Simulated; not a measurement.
**Thermal properties of Li3BrO from its phonons**

Method: DFT PBE, scalar-relativistic, plane waves, PAW. Settings: 420 eV plane-wave cutoff, Γ-centred 6×6×6 mesh, fixed occupations. No spin polarisation. Phonons by linear response, acoustic sum rule imposed.

Relaxed structure:
```cif
data_structure
_symmetry_space_group_name_H-M 'P 1'
_symmetry_Int_Tables_number 1
_cell_length_a 3.9871
_cell_length_b 3.9871
_cell_length_c 3.9871
_cell_angle_alpha 90.000
_cell_angle_beta 90.000
_cell_angle_gamma 90.000
_cell_volume 63.38
loop_
_atom_site_label
_atom_site_type_symbol
_atom_site_fract_x
_atom_site_fract_y
_atom_site_fract_z
_atom_site_occupancy
Li1 Li 0.00000 0.00000 0.50000 1
Li2 Li 0.50000 0.00000 0.00000 1
Li3 Li 0.00000 0.50000 0.00000 1
Br1 Br 0.50000 0.50000 0.50000 1
O1 O 0.00000 0.00000 0.00000 1
```

It comes from a database structure that was distorted and then relaxed. The q mesh is coarse, so values between its points are rough.

Force constants from linear response on a 2×2×2 q mesh, interpolated to a fine mesh.

Question: What is the zero-point energy per atom?

Answer: 52.2 meV.

Question: How large are the vibrational entropy and heat capacity at 300 K?

Answer: S = 2.80 k_B and C_V = 2.53 k_B per atom, 84 % of the Dulong–Petit value.

Question: Tabulate them against temperature.

Answer:
```tsv
T (K)	F_vib (meV/atom)	S (k_B/atom)	C_V (k_B/atom)
100	50.1	0.71	1.15
200	39.0	1.85	2.12
300	18.8	2.80	2.53
400	-8.7	3.55	2.72
500	-42.1	4.17	2.81
600	-80.3	4.69	2.87
700	-122.7	5.13	2.90
800	-168.6	5.52	2.92
900	-217.7	5.87	2.94
1000	-269.7	6.18	2.95
```

Cost: the PBE phonon run behind this took 3.2 min of wall time on one thread of Arm Neoverse V2, with a peak memory of 0.71 GiB. Command: `dft run input.yaml --threads 1 --pin off --max-ram 2048MiB --backend cpu --events-out ev --progress --plain --runs-dir out`. The host was shared, and the program was a development build.
